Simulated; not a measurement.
An ordered 4-atom cell of AlGaP₂ on the zincblende lattice (P-4m2), relaxed with r2SCAN. Space group P-4m2 (No. 115), tetragonal; a = 3.868 Å, c = 5.459 Å in the conventional setting, 20.42 Å³ an atom. Al is surrounded by 4 P at 2.37 Å; P is surrounded by 2 Al at 2.37 Å and 2 Ga at 2.37 Å; Ga is surrounded by 4 P at 2.37 Å.

```xyz
4
Lattice="3.8679 0.0000 0.0000 0.0000 3.8679 0.0000 0.0000 0.0000 5.4587" Properties=species:S:1:pos:R:3 pbc="T T T"
Al    0.0000    0.0000    0.0000
P     0.0000    1.9339    1.3637
Ga    1.9339    1.9339    2.7293
P     1.9339    0.0000    4.0950
```

The questions ask for values computed with an electronic-structure code on this geometry. These are computed values for a non-magnetic cell that may be hypothetical; none is a measurement.

**Question.** Is there a gap with r2SCAN, and of what kind?

**Answer.** r2SCAN gives an indirect gap of 1.89 eV, from Γ to M–Γ (0.07 of the way from M); the least direct gap is 1.98 eV at Γ.

**Question.** Estimate the gap with PBE on 6×6×6.

**Answer.** PBE gives an indirect gap of 1.61 eV, from Γ to M–Γ (0.10 of the way from M); the least direct gap is 1.68 eV at Γ–Z (0.10 of the way from Γ). The gap differs by -0.28 eV from r2SCAN's.

**Question.** Estimate the gap with PBE+SOC on 6×6×6.

**Answer.** With PBE+SOC the valence top lies at Γ and the conduction bottom at M–Γ (0.07 of the way from M), 1.58 eV higher; the smallest vertical gap, at Γ–Z (0.10 of the way from Γ), is 1.66 eV. Spin-orbit coupling itself accounts for -0.03 eV. The gap differs by -0.31 eV from r2SCAN's.

**Question.** Order these levels by the gap that they give, smallest first.
A. r2SCAN
B. PBE
C. PBE0
D. HSE06

**Answer.** B (1.61 eV), A (1.89 eV), D (2.29 eV), C (2.97 eV).

**Question.** What does G0W0@PBE with 243 empty bands, a screening cutoff of 120 eV and a 4×4×4 mesh give?

**Answer.** 2.18 eV (PBE's gap over the path plus the quasiparticle shift read on the mesh). Over the mesh points the PBE gap of 1.62 eV becomes a quasiparticle gap of 2.19 eV (Γ to M), a change of +0.57 eV. Renormalisation factors Z lie between 0.74 and 0.79. G0W0 values are finite-basis, finite-mesh values.

**Question.** How strongly does the crystal screen a field with clamped ions (r2SCAN)?

**Answer.** The clamped-ion dielectric constant comes out as 8.33 along x and y, 8.32 along z. Born charges, averaged over directions: Al +2.19, P -2.21, Ga +2.22 e.

**Question.** Going by these computed values, what does each step up buy?

**Answer.** r2SCAN covers 41 % of the step from PBE to HSE06, while HSE06 needs about 6 times r2SCAN's cost (on a coarser mesh). Spin-orbit coupling moves the least or the direct gap by up to 0.03 eV, so it can be left out where a tenth of an eV counts. All these functionals give a gap of the same kind, indirect.

Only the levels marked +SOC include spin-orbit coupling.

Where an edge lies off the special points, it is a point of the mesh or the k point where a search put PBE's edge or least direct gap, reused for the other functionals, whose own edges may lie a little apart; PBE's own value is read along its path and can be a few hundredths of an eV high.

The meshes of the hybrids are coarse, so their gaps aren't converged to the digits shown.

With a shallow d shell on the cation, G0W0 converges slowly in bands and cutoff, so these values are in doubt.

Cost: 9 timed runs behind this (inputs of 4 atoms) took 8.2 s to 2.3 min of wall time each (median 26 s), on 2 threads (processor not recorded). Of these: PBE band structure, 8.2 s; r2SCAN single point, 11 s; PBE relaxation, 18 s; r2SCAN relaxation, 26 s; PBE0 single point, 67 s; HSE06 single point, 72 s. Launch command: `dft run input.yaml --threads 2 --pin off --max-ram 2211MiB --backend cpu --events-out ev --progress --plain --runs-dir out`. This isn't a like-for-like benchmark. The program was a development build.
